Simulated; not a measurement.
The cell of LiAlH4 is invented: random cell by space group and Wyckoff sites (P-3m1, No. 164). Lengths were set from tabulated atomic sizes, so they are only a guess.

```cif
data_structure
_symmetry_space_group_name_H-M 'P-3m1'
_symmetry_Int_Tables_number 164
_cell_length_a 3.6895
_cell_length_b 3.6895
_cell_length_c 5.7666
_cell_angle_alpha 90.000
_cell_angle_beta 90.000
_cell_angle_gamma 120.000
_cell_volume 67.98
loop_
_atom_site_label
_atom_site_type_symbol
_atom_site_symmetry_multiplicity
_atom_site_Wyckoff_symbol
_atom_site_fract_x
_atom_site_fract_y
_atom_site_fract_z
_atom_site_occupancy
Li1 Li 1 b 0.00000 0.00000 0.50000 1
Al1 Al 1 a 0.00000 0.00000 0.00000 1
H1 H 2 d 0.33333 0.66667 0.91330 1
H2 H 2 d 0.33333 0.66667 0.68610 1
```

All numbers below come from an electronic-structure code, DFT PBE, scalar-relativistic, plane waves, PAW. Cutoff 420 eV, Gaussian smearing, Γ-centred meshes. Cell and atoms relax first on a coarse mesh and then on a finer one. In between, the cell is made exact in the group found at 0.06 Å. In metals the finer mesh still leaves noise of several meV/atom or more. The steps can't lower the symmetry of their start. No spin polarisation.

A guess keeps its type if space group and coordination stay and the shape of the cell changes little (axis ratios within about 15 %, angles within 6°); the volume may change.

Task: Does it keep its structure type, or change into something else?

Result: It doesn't keep its type. The symmetry stays P-3m1 (No. 164). The volume per atom grows by 29.4 %, from 11.3 to 14.7 Å³. The shortest distance goes from 1.31 Å (H–H) to 0.76 Å (H–H). The end holds H–H pairs as short as in free H₂ molecules (shortest 0.76 Å). The ratio c/a of the conventional cell changes by a factor of 2.96. Counting neighbours within 15 % of an atom's shortest distance, the start has Al 6, H 1, Li 6 and the end Al 6, H 1, Li 12. In detail, at the end Li has 6 Li at 2.80 Å and 6 H at 3.05 Å; Al has 6 Al at 2.80 Å; H on its first site is surrounded by 1 H at 0.76 Å; 1 more site not described.

```xyz
6
Lattice="2.7991 0.0000 0.0000 -1.3996 2.4241 0.0000 0.0000 0.0000 12.9677" Properties=species:S:1:pos:R:3 pbc="T T T"
Li    0.0000    0.0000    6.4838
Al    0.0000    0.0000    0.0000
H     0.0000    1.6161    9.8305
H     1.3996    0.8080    3.1372
H     0.0000    1.6161    9.0726
H     1.3996    0.8080    3.8951
```

The zero of energy is the elements' standard structures at the same level (H₂ as a molecule); no fitted shifts are applied.

Task: At what energy does it end?

Result: +0.22 eV/atom. A positive value: parting into the elements would lower its energy.

The last run used an 18×18×4 mesh (in the run's order of axes) for its 6-atom cell and Gaussian smearing of 0.10 eV. Weakly bound directions are ill-defined at this level, which has no dispersion term. With hydrogen, zero-point motion can shift formation energies by some tens of meV/atom. Symmetry constrained the relaxation, so the result can be a saddle point.

Wall times with 6 atoms in the input, where recorded: PBE single point, 2.4 s; PBE cell relaxation (3 runs), 43 s to 9.9 min each. They ran on one thread of AMD EPYC (Zen 3). Launch command: `dft run input.yaml --threads 1 --pin off --max-ram 2560MiB --backend cpu --events-out ev --progress --plain --runs-dir out`. This isn't a like-for-like benchmark. The hosts were shared with other jobs. The program was a development build.
